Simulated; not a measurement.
Theory: DFT PBE, scalar-relativistic, plane waves, PAW. Settings: cutoff 420 eV, Γ-centred meshes spaced at most about 0.3 Å⁻¹, and about 0.25 Å⁻¹ or finer for metals (2π included), Gaussian smearing. No spin polarisation.

All energies are static (0 K, no zero-point motion).

**Question.** Which of these relaxed structures of Lu3Sc2O is the lowest in energy?
A.

```
Lu Sc O
1.0
    -2.78635    2.78635    4.87536
     2.78635   -2.78635    4.87536
     2.78635    2.78635   -4.87536
Lu Sc O
3 2 1
Direct
  0.50000 0.00000 0.50000
  0.00000 0.50000 0.50000
  0.00000 0.00000 0.00000
  0.70612 0.70612 0.00000
  0.29388 0.29388 0.00000
  0.50000 0.50000 0.00000
```

B.

```
Lu Sc O
1.0
     3.14621    0.00000    0.00000
     0.00000    3.14621    0.00000
     0.00000    0.00000   13.29501
Lu Sc O
3 2 1
Direct
  0.00000 0.00000 0.00000
  0.00000 0.00000 0.61714
  0.00000 0.00000 0.38286
  0.50000 0.50000 0.80784
  0.50000 0.50000 0.19216
  0.50000 0.50000 0.50000
```

**Answer.** B. The other, A, lies 0.34 eV/atom higher. Forms: B P4/mmm; A I4/mmm. Counting Lu or Sc atoms around O (for each partner element, those within 1.25 times its shortest distance or 1.15 times the sum of covalent radii, where it is the nearest in units of that sum or under 1.3; a plus sign parts groups by distance over the sum of covalent radii): B has O 8; A has O 2+4. Both come from invented guesses.

A magnetic state wasn't ruled out in cells without spin, among them P4/mmm, I4/mmm. Cells relaxed within their symmetry can be saddle points. Some types were kept out of the candidates beforehand, so the set may lack a known form.
